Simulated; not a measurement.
Theory: DFT PBE, scalar-relativistic, plane waves, PAW. All cells share a 420 eV cutoff and Γ-centred k meshes spaced at most about 0.3 Å⁻¹ (about 0.25 or finer for metals, 2π included). No spin polarisation in the final relaxations.

Each of these unrelaxed guesses is relaxed in cell and atoms within its symmetry. A guess keeps its type if space group and coordination stay and the shape of the cell changes little (axis ratios within about 15 %, angles within 6°); the volume may change.

1. Cd3Te2Se

```
Cd Te Se
1.0
     4.30617    0.00000    0.00000
    -2.15309    3.72925    0.00000
     0.00000    0.00000   10.54793
Cd Te Se
3 2 1
Direct
  0.00000 0.00000 0.00000
  0.33333 0.66667 0.66667
  0.66667 0.33333 0.33333
  0.33333 0.66667 0.91667
  0.00000 0.00000 0.25000
  0.66667 0.33333 0.58333
```

2. Te3MoPt

```
Te Mo Pt
1.0
     4.67376    0.00000    0.00000
     0.00000    4.67376    0.00000
     0.00000    0.00000    5.92397
Te Mo Pt
3 1 1
Direct
  0.50000 0.50000 0.12010
  0.00000 0.50000 0.52090
  0.50000 0.00000 0.52090
  0.50000 0.50000 0.68000
  0.00000 0.00000 0.00000
```

3. Cd3HgS4

```
Cd Hg S
1.0
     5.78364    0.00000    0.00000
     0.00000    5.78364    0.00000
     0.00000    0.00000    5.78364
Cd Hg S
3 1 4
Direct
  0.00000 0.00000 0.50000
  0.00000 0.50000 0.00000
  0.50000 0.00000 0.00000
  0.50000 0.50000 0.50000
  0.75000 0.75000 0.75000
  0.75000 0.25000 0.25000
  0.25000 0.75000 0.25000
  0.25000 0.25000 0.75000
```

Task: Which keep their type?

Result: Guesses 1 and 3 keep their type.

```csv
guess,kept,start group,end group,V start (Å³/atom),V end,"b/a and c/a, end over start",nearest neighbours start,nearest neighbours end
1,yes,P3m1,P3m1,28.2,34.0,"1.00, 1.00","Cd 4, Se 4, Te 4","Cd 4, Se 4, Te 4"
2,no,P4mm,P4mm,25.9,28.3,"1.00, 1.58","Mo 5, Pt 16, Te 1/2","Mo 5, Pt 12, Te 1/6"
3,yes,P-43m,P-43m,24.2,26.2,"1.00, 1.00","Cd 4, Hg 4, S 4","Cd 4, Hg 4, S 4"
```

Neighbours count within 15 % of an atom's shortest distance; end groups are read at 0.02 Å (0.05 Å in metals).

No dispersion correction is applied, so the spacing and binding between layers, chains or molecules are poorly described (Te3MoPt P4mm). Spin–orbit coupling, which can matter for Hg, Pt and Te, is left out. Cells relaxed within their symmetry can be saddle points.

In counts of neighbours, a slash parts the counts of unlike sites.

Cost: 3 of the runs behind this (PBE cell relaxation; inputs of 5 to 8 atoms) took 71 s to 5.8 min of wall time each, on one thread of various Arm Neoverse and Intel Xeon processors. Launch command: `dft run input.yaml --threads 1 --pin off --max-ram 2560MiB --backend cpu --events-out ev --progress --plain --runs-dir out`. The hosts were shared, and the program was a development build.
